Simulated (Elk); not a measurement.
A metal with nuclear charge 83.00 (Bi)

Elk 11.2.3 (with local patches), all-electron APW+lo, PBE, scalar-relativistic bands, R·Kmax = 7.5, lmax = 8, energies extrapolated to zero smearing, Fermi–Dirac smearing of 0.054 eV, spheres of 2.60 bohr, meshes bcc 13×13×13, fcc 13×13×13, hcp 12×12×7; all structures at 33.60 Å³/atom, hcp at c/a = 1.62. For eight real non-magnetic metals such differences agreed with a second LAPW code within 2 meV/atom on the same meshes, but the meshes themselves leave up to 10 meV/atom. N(EF) comes from the interpolated density of states. The volume was set, not relaxed.

Question: Which structure is lowest at this volume?

Answer: bcc, 22 meV/atom below hcp:

```json
{"structure": "bcc", "E − E(bcc, no spin) (meV/atom)": "0.0", "N(EF), interpolated DOS (states/eV/atom)": "0.73"}
{"structure": "fcc", "E − E(bcc, no spin) (meV/atom)": "60.9", "N(EF), interpolated DOS (states/eV/atom)": "0.80"}
{"structure": "hcp", "E − E(bcc, no spin) (meV/atom)": "22.2", "N(EF), interpolated DOS (states/eV/atom)": "0.76"}
```

Run times: 3 timed runs behind this took 16 to 33 s of wall time each, on one thread of Arm Neoverse V1. Launch command: `OMP_NUM_THREADS=1 elk`. The hosts were shared with other jobs.
